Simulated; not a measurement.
An input and the part of its output that reports the observables at the nuclei.

The cell is a Materials Project structure (computed, not necessarily an observed phase), its atoms then relaxed with PBE in this cell.

```yaml
crystal:
  lattice:
    - [4.788004, 0.0, 0.0]
    - [0.0, 4.866582, 0.0]
    - [0.0, 0.0, 3.240898]
  atoms:
    - { symbol: Sn, position: [0.5, 0.5, 0.5] }
    - { symbol: Sn, position: [0.0, 0.0, 0.0] }
    - { symbol: O, position: [0.3041715946, 0.3089045848, 0.0] }
    - { symbol: O, position: [0.8041715946, 0.1910954152, 0.5] }
    - { symbol: O, position: [0.1958284054, 0.8089045848, 0.5] }
    - { symbol: O, position: [0.6958284054, 0.6910954152, 0.0] }
kpoints:
  mp_grid: { grid: [7, 7, 10] }
scf:
  occupations: { method: fermi_dirac, width: 0.01 }
hamiltonian:
  xc: r2scan
  pseudopotentials: { kind: paw }
output:
  forces: true
  stress: true
  populations: true
  efg:
    quadrupole_moments_barn: { Sn: -0.132, O: -0.02558 }
    contact_densities: true
```

The quadrupole moment typed for Sn is that of the 23.9 keV Mössbauer state of ¹¹⁹Sn; the ground state has I = 1/2 and no quadrupole moment.

```sh
dft run input.yaml --threads 1 --pin off --max-ram 3072MiB --backend cpu --events-out ev --progress --plain --runs-dir out
```

Of the output, the block on the nuclei alone is shown; the set-up, the SCF iterations, energies, forces and stress are cut.

```
--- PAW observables at the nuclei: V_zz in 10²¹ V/m², potentials from the cell's mean, atoms counted from 1 ---
  atom   1  Sn V_zz =    -5.030750   η = 0.9006   by run symmetry: allowed   C_q = +16.0569 MHz
            electrostatic potential = -8173.552727 V   contact ρ = 1235440.786190 e/Å³
  atom   2  Sn V_zz =    -5.030750   η = 0.9006   by run symmetry: allowed   C_q = +16.0569 MHz
            electrostatic potential = -8173.552727 V   contact ρ = 1235440.786190 e/Å³
  atom   3  O  V_zz =   -10.999807   η = 0.1119   by run symmetry: allowed   C_q = +6.8036 MHz
            electrostatic potential = -626.234957 V   contact ρ = 2152.038834 e/Å³
  atom   4  O  V_zz =   -10.999807   η = 0.1119   by run symmetry: allowed   C_q = +6.8036 MHz
            electrostatic potential = -626.234957 V   contact ρ = 2152.038834 e/Å³
  atom   5  O  V_zz =   -10.999807   η = 0.1119   by run symmetry: allowed   C_q = +6.8036 MHz
            electrostatic potential = -626.234957 V   contact ρ = 2152.038834 e/Å³
  atom   6  O  V_zz =   -10.999807   η = 0.1119   by run symmetry: allowed   C_q = +6.8036 MHz
            electrostatic potential = -626.234957 V   contact ρ = 2152.038834 e/Å³
```

The run took 71 s of wall time (69 s of CPU time) and 0.61 GiB at its peak, on 1 thread of Arm Neoverse N1 (aarch64; 36 cores open to the job, memory cap 3.0 GiB, no GPU), a shared host with a load of 0.8 a core.

At this cell the r2SCAN pressure is -8 GPa, so with r2SCAN the cell would shrink if it were relaxed. The entry's cell may itself be off. Without spin–orbit coupling (the program notes it for Sn) the gradients can shift by some per cent, and by up to a factor of two, as the program warns. With these PAW files V_zz is typically within 2 to 3 % of all-electron values, but misses above 10 % occur on Sn.
